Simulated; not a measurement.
**Structures of In3Cl: which is lowest?**

Plane-wave DFT with scalar-relativistic PAW potentials, cutoff 420 eV, Γ-centred meshes chosen by cell and gap, Gaussian smearing with energies taken to zero width. Every cell was relaxed (cell and atoms) in a run of its own, within the symmetry of its start. Functional: PBE.

Relaxed structures (starts from databases or built by putting these elements on another compound's sites):
A. Pm-3m, 4 atoms in the computed cell, a = 4.843 Å; sites (symmetry × multiplicity) In 4/mm.m × 3, Cl m-3m × 1; start: built
B. Fm-3m, 4 atoms in the computed cell, a = 7.591 Å; sites (symmetry × multiplicity) In -43m × 8 + m-3m × 4, Cl m-3m × 4; start: built

Rank them by energy. Could pressure change the order?

```tsv
structure	group	E − E(lowest) (meV/atom)	V (Å³/atom)	gap on mesh (eV)
A	Pm-3m	0.0	28.39	0.00
B	Fm-3m	19.3	27.34	0.00
```

A is lowest, 19 meV/atom under B. B is denser by 1.05 Å³/atom, so pressure favours it: ΔE/ΔV, with ΔE in eV and 1 eV/Å³ = 160.2 GPa, gives about 3.0 GPa for equal enthalpy if both cells were rigid, a rough figure since the two compress differently. Other structures may lie lower than all of these, and vibrations aren't counted.

Spin polarisation was left out, and a magnetic state may lie lower.

Run times: of two timed runs behind this (PBE cell relaxation; inputs of 4 atoms), the shorter needed 8.4 s of wall time and the longer 11 s, on one thread of Intel Xeon 6975P-C (Granite Rapids). Launch command: `dft run input.yaml --threads 1 --pin off --max-ram 2560MiB --backend cpu --events-out ev --progress --plain --runs-dir out`. The hosts were shared, and the program was a development build.
